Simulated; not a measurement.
# Charge transition levels of Ni started on a Si site in chalcopyrite ZnSiP2

Supercell of 64 atoms (a = 10.705 Å, b = 10.705 Å, c = 10.445 Å, α = 90.00°, β = 90.00°, γ = 90.00°), the single k point (¼, ¼, ¼) without its symmetry partners, the program with PAW and plane waves, without spin–orbit coupling. Each charge state was relaxed with PBEsol; where several starts ran, each row takes the lowest. The valence top and gap of the host come from the perfect supercell at Γ, which can miss a band edge that doesn't fold there. Energies hold the monopole and alignment terms (assumed dielectric constant 11) and put the Fermi level at the host's valence top.

PBEsol (host gap 1.13 eV):

```csv
charge,energy less that of q = +1 (eV),moment (μB),nearest atoms to the placed atom or the middle of the vacant sites (Å)
+1*,0.000,1.0,"P 2.17, P 2.17, P 2.18, P 2.19"
0,-0.125,0 (no spin),"P 2.15, P 2.16, P 2.18, P 2.19"
−1,0.359,1.0,"P 2.15, P 2.16, P 2.19, P 2.22"
−2,1.215,2.0,"P 2.17, P 2.18, P 2.19, P 2.20"
```

Problem. Where do the PBEsol transition levels lie? A level (q/q′) is [E(q′) − E(q)]/(q − q′).

Solution. Among the charges computed, from the valence top: (+1/0) at -0.12 eV (with a starred state), below the gap; (0/−1) at 0.48 eV; (−1/−2) at 0.86 eV.

* the charge sits partly or wholly in a band of the host, so this cell can't place a level with this state, and a match or miss with it says little.

A level within a few tenths of an eV of an edge may be shallow, or near the edge only because that functional's gap is too small. A cell of this size at one k point can't place a shallow carrier.

A level outside the gap means that one of its two charge states isn't stable for a Fermi level in the gap, in this cell.

Among the charge states computed, Ni on the Si site acts as a double acceptor, with the (0/−1) level near mid-gap at 0.48 eV and the (−1/−2) level in the upper part of the gap at 0.86 eV. Nickel replacing a formally tetravalent atom leaves its d shell short of electrons, and the added ones probably enter antibonding t2-like orbitals mixed from Ni 3d and P 3p. Such mixing spreads the charge over the ligands, which would explain why the short Ni–P distances change so little and why two acceptor levels fit within the gap.

The moment of 2.0 μB at −2 fits a d8 ion in a tetrahedral field. The 1.0 μB at −1 suggests low-spin d7, whereas Ni3+ in the related host GaP is known to be high-spin; the semilocal functional may underestimate exchange splitting here. The neutral state's zero moment is imposed, so a lower-lying spin-polarised solution would push the (0/−1) level upward.

Timing: 11 timed runs behind this needed 1.5 to 30 s of wall time each (median 7.6 s), on 7 to 8 threads of Arm Neoverse V2 (where recorded), plus one NVIDIA GB200 or GB300 GPU for 9 of the runs. Of these: PBEsol single point (7 runs), 1.5 to 30 s each on 7 to 8 threads, plus one NVIDIA GB300 GPU for 5 of the runs; PBEsol relaxation (3 runs, 64 atoms), 6.1 to 18 s each on one NVIDIA GB200 or GB300 GPU, with 8 threads. The times give a sense of scale, and aren't a controlled comparison. Some machines were shared, and the program was a development build.
